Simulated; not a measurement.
**Calculated Ta-181 nuclear quadrupole resonance for Ta2C at a changed volume**

Cell: a COD entry, relaxed with PBE at fixed cell and then changed (volume scaled by 0.94, ions relaxed).

```cif
data_structure
_symmetry_space_group_name_H-M 'P 1'
_symmetry_Int_Tables_number 1
_cell_length_a 3.0425
_cell_length_b 3.0425
_cell_length_c 4.8454
_cell_angle_alpha 90.000
_cell_angle_beta 90.000
_cell_angle_gamma 120.000
_cell_volume 38.84
loop_
_atom_site_label
_atom_site_type_symbol
_atom_site_fract_x
_atom_site_fract_y
_atom_site_fract_z
_atom_site_occupancy
Ta1 Ta 0.33333 0.66667 0.25646 1
Ta2 Ta 0.66667 0.33333 0.74354 1
C3 C 0.00000 0.00000 0.00000 1
```

Atoms are numbered from 1 in the order listed; like atoms form one site, named after its first atom.

Level of theory: DFT, PBE, plane waves and PAW, scalar-relativistic, 420 eV cutoff, Γ-centred 17×17×10 k-points, Fermi–Dirac smearing 0.05 eV.

Ta-181: I = 7/2, Q = 3170 mb (year-2017 value). Static lattice, zero field.

(1) The simulated lines lie at 49.4, 98.8, 148.2 MHz. What are |C_Q|, η and |V_zz| at Ta?

Results:

(1) For I = 7/2 and η = 0 the lines are |C_Q|/14 times 1, 2 and 3; η shifts the lowest up most. Here |C_Q| = 692 MHz, η = 0.00 and |V_zz| = 9.02 × 10²¹ V/m². The calculation gives V_zz negative; the lines don't show the sign. The site has 3 C at 2.15 Å.

An axis of threefold or higher order runs through Ta, so V_zz lies along it and η is zero.

With no gap above 0.1 eV, as in a metal, the gradients converge slowly in k; expect changes of a tenth or more on a denser mesh. Without spin–orbit coupling the gradients at and beside Ta can be off by some per cent, at some sites by more. With these PAW files V_zz is typically within 2 to 3 % of all-electron values, but misses above 10 % occur on Ta. At this changed cell the PBE pressure is 23 GPa.

The run behind this (3 atoms in its input) needed 33 s of wall time on one thread of Intel Xeon Platinum 8259CL (Skylake/Cascade Lake), with a peak memory of 0.62 GiB. Command: `dft run input.yaml --threads 1 --pin off --max-ram 3072MiB --backend cpu --events-out ev --progress --plain --runs-dir out`. The host was shared, and the program was a development build.
